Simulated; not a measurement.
SiS2 (CdCl2 type), relaxed with r2SCAN+rVV10: it is trigonal, R-3m (No. 166); a = 3.282 Å, c = 17.796 Å in the conventional setting, 18.45 Å³ an atom. Around Si lie 6 S at 2.30 Å; around S lie 3 Si at 2.30 Å. One-shot G0W0@PBE on a 4×4×4 mesh (contour deformation, no spin-orbit coupling), from a PBE gap of 1.351 eV over the mesh points (the G0W0 gap is indirect on the mesh); the number N of bands summed and the screening cutoff rise together. Spin-unpolarised throughout. Whether this structure exists isn't addressed.

```csv
N,cutoff (eV),1000/N,G0W0 gap (eV)
97,80,10.309,2.271
216,140,4.630,2.385
```

Question: Lay a straight line in 1000/N through these rows.

Answer: The slope is -0.0201 eV per unit of 1000/N and the intercept 2.478 eV.

Question: Predict the gap at N = 390 (210 eV).

Answer: 2.478 + (-0.0201) × 2.564 = 2.426 eV; the run gives 2.439 eV, +0.013 eV from the line.

Question: With that run's result added, what limit do the last two rows suggest?

Answer: Their slope is (2.439 − 2.385)/(2.564 − 4.630) = -0.0261, which meets 1/N = 0 at 2.51 eV, against 2.478 eV from the first line. The slope steepens, so 1/N isn't yet asymptotic and the true limit probably lies higher still; the k mesh isn't extrapolated.

Run times: 3 timed runs behind this (inputs of 3 atoms) took 41 s to 6.5 min of wall time each, on 2 threads of Intel Xeon at 2.5 GHz (Skylake/Cascade Lake). Launch command: `dft run input.yaml --threads 2 --pin off --max-ram 3686MiB --backend cpu --events-out ev --progress --plain --runs-dir out`. The hosts were shared with other jobs. The program was a development build.
